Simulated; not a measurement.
Two free-standing sheets computed with an electronic-structure code: SiF (chair-type functionalised monolayer, relaxed with r2SCAN, a = 3.928 Å); ZrS2 (1T monolayer, relaxed with r2SCAN, a = 3.693 Å). These are one-electron levels of isolated sheets against the vacuum level; interface dipoles and quasiparticle corrections are left out. All cells are spin-unpolarised, without nuclear motion, and some may be hypothetical.

```csv
level,SiF valence top (eV),SiF conduction bottom (eV),ZrS2 valence top (eV),ZrS2 conduction bottom (eV)
PBE,-6.30,-5.69,-6.49,-5.23
r2SCAN,-6.51,-5.68,-6.82,-5.23
HSE06,-6.95,-5.45,-7.13,-5.06
PBE0,-7.30,-5.11,-7.48,-4.72
```

**Question.** Work out the band offsets of the pair with HSE06.

**Answer.** Valence offset: -6.95 − (-7.13) = 0.18 eV, with SiF on top. Conduction offset: |-5.45 − (-5.06)| = 0.39 eV, with SiF lower.

**Question.** Which type of alignment is that, and where do carriers collect?

**Answer.** Type I: both edges of SiF lie inside the gap of ZrS2, so electrons and holes collect in SiF. All levels in the table give this type.

**Question.** What is the lattice mismatch?

**Answer.** (3.693 − 3.928)/3.928 = -6.0 %, so a stack forms a moiré pattern or strains both layers.

**Question.** Do the edges of SiF straddle the water redox levels at pH 0, −4.44 and −5.67 eV?

**Answer.** The conduction bottom, -5.45 eV, lies 1.01 eV below H⁺/H₂, and the valence top, -6.95 eV, 1.28 eV below O₂/H₂O: no.

The meshes of the hybrids are coarse, so their gaps aren't converged to the digits shown.

For some runs the program warns that the potential is rough where the density is thin, which bears on empty states near the vacuum.

Timing: 12 timed runs behind this (inputs of 3 to 4 atoms) needed 4.4 s to 4.5 min of wall time each (median 21 s), on 2 to 4 threads of AMD EPYC 7R13 (Zen 3) or Intel Xeon at 2.5 GHz (Skylake/Cascade Lake), plus one NVIDIA H100 GPU for 4 of the runs. Of these: PBE band structure (2 runs), 4.4 to 8.4 s each on 2 to 4 threads; PBE0 single point (2 runs), 25 s to 4.5 min each on 2 to 4 threads, plus one NVIDIA H100 GPU for one of the runs. This isn't a like-for-like benchmark. The hosts were shared with other jobs. The program was a development build.
